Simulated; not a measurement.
# TiO2 with carbon replacing Ti — gradients around a point defect

Defect: carbon replacing Ti, neutral cell, 36 atoms; a supercell of TiO2 (rutile type, P4_2/mnm) built from an entry of the Crystallography Open Database (COD), with the ions relaxed around the defect (PBE, within the symmetry of the start).

```cif
data_Ti11CO24
_symmetry_space_group_name_H-M 'Pmmm'
_symmetry_Int_Tables_number 47
_cell_length_a 6.4944
_cell_length_b 6.4944
_cell_length_c 8.8722
_cell_angle_alpha 90.000
_cell_angle_beta 90.000
_cell_angle_gamma 90.000
loop_
_atom_site_label
_atom_site_type_symbol
_atom_site_symmetry_multiplicity
_atom_site_Wyckoff_symbol
_atom_site_fract_x
_atom_site_fract_y
_atom_site_fract_z
C C 1 a 0.0000 0.0000 0.0000
Ti2 Ti 2 q 0.0000 0.0000 0.3263
Ti4 Ti 1 f 0.5000 0.5000 0.0000
Ti5 Ti 2 t 0.5000 0.5000 0.3321
Ti7 Ti 2 s 0.5000 0.0000 0.1599
Ti8 Ti 1 d 0.5000 0.0000 0.5000
Ti10 Ti 2 r 0.0000 0.5000 0.1604
Ti11 Ti 1 g 0.0000 0.5000 0.5000
O13 O 2 i 0.3102 0.0000 0.0000
O14 O 4 w 0.2999 0.0000 0.3343
O16 O 2 k 0.8029 0.5000 0.0000
O17 O 4 x 0.8080 0.5000 0.3271
O19 O 4 v 0.5000 0.3062 0.1675
O20 O 2 p 0.5000 0.3053 0.5000
O22 O 4 u 0.0000 0.8313 0.1325
O23 O 2 n 0.0000 0.8023 0.5000
```

One atom of each set is listed.

Computed with an electronic-structure code: DFT, r2SCAN, plane waves and PAW, scalar-relativistic, 500 eV cutoff, Γ-centred 3×3×2 k-points, Fermi–Dirac smearing 0.01 eV.

V_zz is the principal component of the electric field gradient with the largest magnitude, η = (V_xx − V_yy)/V_zz and C_Q = eQV_zz/h.

Moments used: Q(17O) = -25.58 mb; Q(47Ti) = 302.0 mb. A dash for C_Q marks nuclei without such a moment.

The last gradient column comes from a run on the pure host: its own cell of 6 atoms at the same lattice, r2SCAN, 7×7×11 k-points, ions relaxed with PBE. Small differences can come from the two k-meshes.

(1) List the sites by distance from the defect with their parameters.

Results:

(1) The run is not spin-polarised.

| site | atoms alike | distance (Å) | V_zz (10²¹ V/m²) | η | C_Q (MHz) | V_zz (η) in the pure host |
| --- | --- | --- | --- | --- | --- | --- |
| C | 1 | 0.00 | 2.81 | 0.06 | – | Ti -2.05 (0.10) |
| O22 | 4 | 1.61 | 14.80 | 0.35 | -9.15 | -2.66 (0.88) |
| O13 | 2 | 2.01 | 5.44 | 0.25 | -3.37 | -2.66 (0.88) |
| Ti2 | 2 | 2.89 | 6.59 | 0.29 | 48.1 | -2.05 (0.10) |
| O16 | 2 | 3.49 | 2.52 | 0.81 | -1.56 | -2.66 (0.88) |
| Ti7 | 2 | 3.54 | -2.85 | 0.76 | -20.8 | -2.05 (0.10) |
| Ti10 | 2 | 3.55 | 9.71 | 0.31 | 70.9 | -2.05 (0.10) |
| O14 | 4 | 3.55 | 2.15 | 0.97 | -1.33 | -2.66 (0.88) |
| O19 | 4 | 4.09 | -2.41 | 0.93 | 1.49 | -2.66 (0.88) |
| Ti8 | 1 | 5.50 | -1.71 | 0.34 | -12.5 | -2.05 (0.10) |
| O20 | 2 | 5.84 | 2.04 | 0.82 | -1.26 | -2.66 (0.88) |

The nearest sites are listed, then the nearest (where missing) and the farthest of each element: 11 of 16 sites, with |V_zz| up to 4.30 on the others.

Against the pure host, among the host's own atoms, the gradient tensor moves most on O22 at 1.61 Å, by 13.74 along its most changed direction (V_zz from -2.66 to 14.80, now along another axis); on O20, the farthest listed (5.84 Å), it moves by 0.81. On O22, O13, Ti2, O16, Ti10, O14 and O20 the largest value lies along another axis than in the host, so the two V_zz can't be compared directly.

The impurity has 4 O at 1.61 Å; also 2 O at 2.01 Å.

The defect repeats with the cell of 36 atoms, so it feels its images. O16, Ti7, Ti10, O19, Ti8 and O20 lie about as near to a second image as to the first, so V_zz and η there (zeros too) aren't those beside a lone defect. The relaxation keeps the site symmetry mmm of the start, so the impurity can't leave its site; a start off the site could end lower. The symmetry of the start holds C at 1.61 Å from its nearest O, well beyond a usual C–O bond (about 1.4 Å). This is probably a saddle point: let free, the atom would likely move off the site and bind to fewer neighbours, so the values at and beside it aren't those of the real defect. The cell keeps the host's lattice, and with the defect in it the r2SCAN pressure is -6 GPa. Where η is near 1 the sign of V_zz means little.

Hardware: 1 thread of Arm Neoverse V2 (aarch64; 8 cores open to the job, memory cap 3.0 GiB, no GPU), a shared host with a load of 0.4 a core. Wall time 2 min, CPU time 2 min, peak memory 1.6 GiB.
